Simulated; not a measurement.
ZrB2 (AlB2-type structure)

Level of theory: DFT, PBE, scalar-relativistic, no spin polarisation; plane waves to 420 eV with PAW datasets, Γ-centred 12×12×10 mesh, 0.05 eV Gaussian smearing; PAW files: the program's generated set soft_2.

```xyz
3
Lattice="3.1710 0.0000 0.0000 -1.5855 2.7461 0.0000 0.0000 0.0000 3.5428" Properties=species:S:1:pos:R:3 pbc="T T T"
Zr    0.0000    0.0000    0.0000
B     0.0000    1.8308    1.7714
B     1.5855    0.9154    1.7714
```

The start was a prototype's sites filled with these elements; the Crystallography Open Database holds the compound in this structure.

The cell has space group P6/mmm (read at 0.01 Å). In it the stress is -0.04, -0.04, 0.03, 0.00, 0.00, 0.00 GPa and the largest force component 0.000 eV/Å. Each change below starts from this cell, without further relaxation. Stress is in GPa, positive in compression, in the order xx, yy, zz, yz, xz, xy; energies are counted from the cell above and are free energies with the smearing's entropy, which match forces and stress in a metal.

What happens when atom 2 (B) is moved by 0.20 Å along y?

The energy changes by 330.9 meV per cell, and the force on it along the shift is -3.557 eV/Å (−F/u = 17.78 eV/Å²). Stress: 4.30, 7.01, 0.59, 0.00, 0.00, 0.00.
```tsv
atom	Fx (eV/Å)	Fy	Fz
Zr1	0.000	1.125	0.000
B2	0.000	-3.557	0.000
B3	0.000	2.432	0.000
```
In a harmonic crystal the energy would rise by −½F·u = ½ × 17.78 × 0.20² eV = 355.7 meV, close to the run's value; the rest is anharmonic or numerical.

One atom was moved along a Cartesian axis, and these forces appeared. Which atom, and about how far?
```tsv
atom	Fx (eV/Å)	Fy	Fz
Zr1	0.000	-1.027	0.000
B2	0.000	0.541	0.000
B3	0.000	0.486	0.000
```

Atom 1 (Zr) is moved by 0.08 Å along y; the energy changes by 41.0 meV per cell.

What stress follows from an engineering strain of -2 % in xz, atoms carried along?

0.10, 0.01, 0.19, 0.00, 4.86, 0.00 GPa; the energy changes by 9.3 meV per cell.
The change of the stress over the strain gives a clamped-atom stiffness of about 243 GPa for this component.
In a harmonic crystal the energy would rise by V(½Cε² − σ₀ε), with σ₀ the stress of the unstrained cell, = 9.4 meV, which matches.

What stress follows from an engineering strain of 3 % in xz, atoms carried along?

0.29, 0.06, 0.41, 0.00, -7.36, 0.00 GPa; the energy changes by 21.1 meV per cell.
The change of the stress over the strain gives a clamped-atom stiffness of about 245 GPa for this component.
In a harmonic crystal the energy would rise by V(½Cε² − σ₀ε), with σ₀ the stress of the unstrained cell, = 21.3 meV, which matches.

All atoms and the cell are disturbed at random:
```xyz
3
Lattice="3.1913 0.0024 -0.0174 -1.5936 2.7121 -0.0168 -0.0194 -0.0329 3.5070" Properties=species:S:1:pos:R:3 pbc="T T T"
Zr    0.0159   -0.0246    0.0830
B    -0.1057    1.9077    1.6202
B     1.6681    0.7985    1.7696
```
Give the energy change, the stress and the forces.

629.1 meV per cell; stress 9.68, 18.47, 7.51, 3.13, 5.37, -6.29 GPa.
```tsv
atom	Fx (eV/Å)	Fy	Fz
Zr1	-0.603	0.465	-1.972
B2	1.471	-3.116	1.783
B3	-0.867	2.651	0.189
```

All atoms and the cell are disturbed at random:
```
CELL_PARAMETERS angstrom
3.20011 -0.03833 0.01935
-1.63325 2.80064 -0.00659
0.02162 0.00398 3.51554
ATOMIC_POSITIONS crystal
Zr 0.03817 0.00538 0.95323
B 0.33387 0.67488 0.54152
B 0.62797 0.31974 0.50524
```
Give the energy change, the stress and the forces.

809.2 meV per cell; stress 6.96, 0.54, 12.34, -1.97, -12.18, 7.73 GPa.
```
atom  Fx (eV/Å)      Fy      Fz
 Zr1     -2.635  -0.485   3.896
  B2      0.472  -0.519  -2.510
  B3      2.163   1.003  -1.386
```

Cost: 7 timed runs behind this (PBE single point; inputs of 3 atoms) took 6.7 to 24 s of wall time each (median 10 s), on 2 threads of Arm Neoverse N1. Launch command: `dft run input.yaml --threads 2 --pin off --max-ram 2662MiB --backend cpu --events-out ev --progress --plain --runs-dir out`. The hosts were shared with other jobs. The program was a development build.
